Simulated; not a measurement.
The system is CuO.

```
CELL_PARAMETERS angstrom
3.17953 0.00000 0.00000
-1.58977 2.75356 0.00000
0.00000 0.00000 4.43149
ATOMIC_POSITIONS crystal
Cu 0.00000 0.00000 0.00000
Cu 0.00000 0.00000 0.50000
O 0.33333 0.66667 0.25000
O 0.66667 0.33333 0.75000
```

Measurements of this composition are mostly on another form, of space group No. 15.

| Quantity | Value |
| --- | --- |
| Program | unnamed code |
| Task | relaxation of cell and atoms |
| Functional | PBEsol |
| Potentials or basis | all-electron LAPW, scalar-relativistic |
| Basis error allowed | 0.002 eV/atom |
| k mesh | 8 × 8 × 5 |
| Occupations | fermi-dirac, width 0.05 eV |
| Spin | no spin polarisation |

At the start: volume 9.70 Å³/atom.

Where does the relaxation end?

Over 9 steps the energy falls by 181.6 meV/atom and the volume is 9.22 Å³/atom (-4.9 %); space group P6_3/mmc (No. 194, to 0.05 Å).

The path:
```
step  energy change (eV)  largest force (eV/Å)  volume (Å³)
   1              0.0000                0.0000        38.80
   2             -0.4603                0.0000        37.69
   3             -0.6835                0.0000        36.67
   4             -0.7159                0.0000        37.64
   5             -0.7247                0.0000        36.84
   6             -0.7248                0.0000        36.90
   7             -0.7264                0.0000        36.90
   8             -0.7264                0.0000        36.89
   9             -0.7264                0.0000        36.89
```

Final structure:
```
Cu O
1.0
     2.91104    0.00000    0.00000
    -1.45552    2.52104    0.00000
     0.00000    0.00000    5.02690
Cu O
2 2
Direct
  0.00000 0.00000 0.00000
  0.00000 0.00000 0.50000
  0.33333 0.66667 0.25000
  0.66667 0.33333 0.75000
```

Caveat: the k mesh is thin for a metal, which can move the energy by tens of meV per atom; the run has no spin polarisation.

Run time: the PBEsol cell relaxation behind this (4 atoms in its input) needed 56 s (wall time) on 2 threads of Arm Neoverse V1, with a peak memory of 0.41 GiB. Launch command: `dft run input.yaml --threads 2 --pin off --max-ram 6144MiB --backend cpu --events-out ev --progress --plain --runs-dir out`. The host was shared, and the program was a development build.
